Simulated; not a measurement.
Input

```yaml
crystal:
  lattice:
    - [4.3238447584, 0.0, 0.0]
    - [-2.1619223792, 3.7445594028, 0.0]
    - [0.0, 0.0, 2.7210781628]
  atoms:
    - { symbol: Os, position: [1.0, 1.0, 1.0] }
    - { symbol: Os, position: [0.3333333333, 0.6666666667, 0.5] }
    - { symbol: Os, position: [0.6666666667, 0.3333333333, 0.5] }
hamiltonian:
  xc: pbe
  pseudopotentials:
    kind: paw
    paw:
      Os: "pseudopotentials/Os.paw"
basis:
  ecutwfc: 420
  fft_grid_basis: typed
kpoints:
  mp_grid: { grid: [11, 11, 15], shift: [0, 0, 0] }
magnetization:
  spin_polarized: false
scf:
  occupations: { method: fermi_dirac, width: 0.1 }
```

Output

```
Engine: dft, x86_64-unknown-linux-gnu
Pseudopotentials: kind: paw
Pseudopotential: Os, paw, valence charge 16, recommended cutoff 420 eV (normal) 
Functional definition: PBE
  parameter kappa = 0.804
  parameter beta = 0.06672455060314922
  exchange = pbe_x(kappa = kappa, mu = beta*pi^2/3)
  correlation = pbe_c(beta = beta)
Crystal: 3 atoms, lattice volume = 44.057 Å³
Basis set: ecut = 420 eV, 903 PW (Γ)
Bands: 29, of which v1, the nominal top of the filled ones, is band 24 counted from 1 (23 counted from 0)
Symmetry: 24 space group operations
Space group: P6/mmm (ITA 191), of the structure as read, at distance tolerance 3.5e-5 Å
k-points: 128 of 1815
Non-local potential: Os, projectors of the file, l = 0: 3, l = 1: 2, l = 2: 2, l = 3: 1
PAW form: soft (Blöchl's): semilocal exchange-correlation on the pseudo side does not see the compensation charge
PAW one-centre angular grid: Os, 590 points (default); XC on 64 Gauss nodes
Initial density: superposition of atomic densities (neutral atoms: chi_scale 0, normalization atom), corrected by the library's trained network
Initial wavefunctions: pseudopotential atomic-orbital guess
Functional: x = pbe(κ = 0.804, μ = 0.2195149727645171), c = pbe(β = 0.06672455060314922)
SCF iter   1: F=—  HF=-34152.617211 eV  |F-HF|=—  |Δ(HF+E_count)|=         —  Δρ=1.12e-2  dr2=2.34e-2  ethr=1.77e-3  ⟨swp⟩=5.0  Hψ=12749  notcnv=0
SCF iter   2: F=—  HF=-34152.618134 eV  |F-HF|=—  |Δ(HF+E_count)|=   9.23e-4  Δρ=6.22e-3  dr2=7.88e-3  ethr=4.88e-5  ⟨swp⟩=1.2  Hψ=4769  notcnv=0
SCF iter   3: F=—  HF=-34152.618873 eV  |F-HF|=—  |Δ(HF+E_count)|=   7.39e-4  Δρ=3.88e-4  dr2=3.67e-5  ethr=1.64e-5  ⟨swp⟩=2.2  Hψ=5476  notcnv=0
SCF iter   4: F=—  HF=-34152.618891 eV  |F-HF|=—  |Δ(HF+E_count)|=   1.88e-5  Δρ=7.84e-5  dr2=2.06e-6  ethr=7.65e-8  ⟨swp⟩=2.4  Hψ=6046  notcnv=0
iter 5 did not close the SCF: its close was put off for the readings that it lacked (scf_convergence_deferred on its scf_iter line)
SCF iter   5: F=-34152.618891 eV  HF=-34152.618891 eV  |F-HF|=4.00e-9  |Δ(HF+E_count)|=   4.91e-7  Δρ=1.57e-5  dr2=5.29e-8  ethr=4.30e-9  ⟨swp⟩=2.6  Hψ=6902  notcnv=0
SCF iter   6: F=-34152.618891 eV  HF=-34152.618891 eV  |F-HF|=5.09e-11  |Δ(HF+E_count)|=   1.52e-8  Δρ=2.40e-6  dr2=9.32e-10  ethr=1.10e-10  ⟨swp⟩=1.0  Hψ=10082  notcnv=0
SCF 1 converged in 6 iterations: F = -34152.618891 eV  dr2 = 9.32e-10
SCF converged after 6 iterations
Free energy (F): -34152.618891 eV
Harris-Foulkes:  -34152.618891 eV  (|F-HF|=5.09e-11)
Internal energy: -34152.527486 eV  (E = F + TS)
E sigma→0 (E₀):  -34152.573189 eV
Entropy (-TS):   -0.091405 eV (-30.468 meV/atom)
Fermi energy:    24.750600 eV
--- Per-component energies (eV) ---
  E_band       = -256.446669
  E_kinetic    = 1684.525334
  E_local      = -2521.480261  (includes V_loc(G=0)·N_el)
  E_nonlocal   = -5.718526
  E_hartree    = 1032.715494
  E_xc         = -799.199803
  E_vxc        = -850.917051  (∫ρ·V_xc dr)
  E_paw        = -27035.270791  (= ΣΔE_a)
  E_vpaw       = -628.286002  (= ΣTr[D̂ρ^β])
  E_aug_tail   = -0.000198  (compensation charges beyond the density's cutoff)
  E_ewald      = -6508.098735
  E_smearing   = -0.091405  (= −TS)
  E_closure    = 0.000000  (closes the sum)
  Σ components = -34152.618891   (vs F -34152.618891, Δ=0.00e0)
```

Launched by

```sh
dft run input.yaml --threads 1 --pin off --max-ram 3584MiB --backend cpu --events-out ev --progress --plain --runs-dir out
```

On 1 thread of Intel(R) Xeon(R) Platinum 8259CL CPU @ 2.50GHz (Skylake/Cascade Lake) (shared host) this took about 9.8 s of wall time and 8.8 s of CPU time.
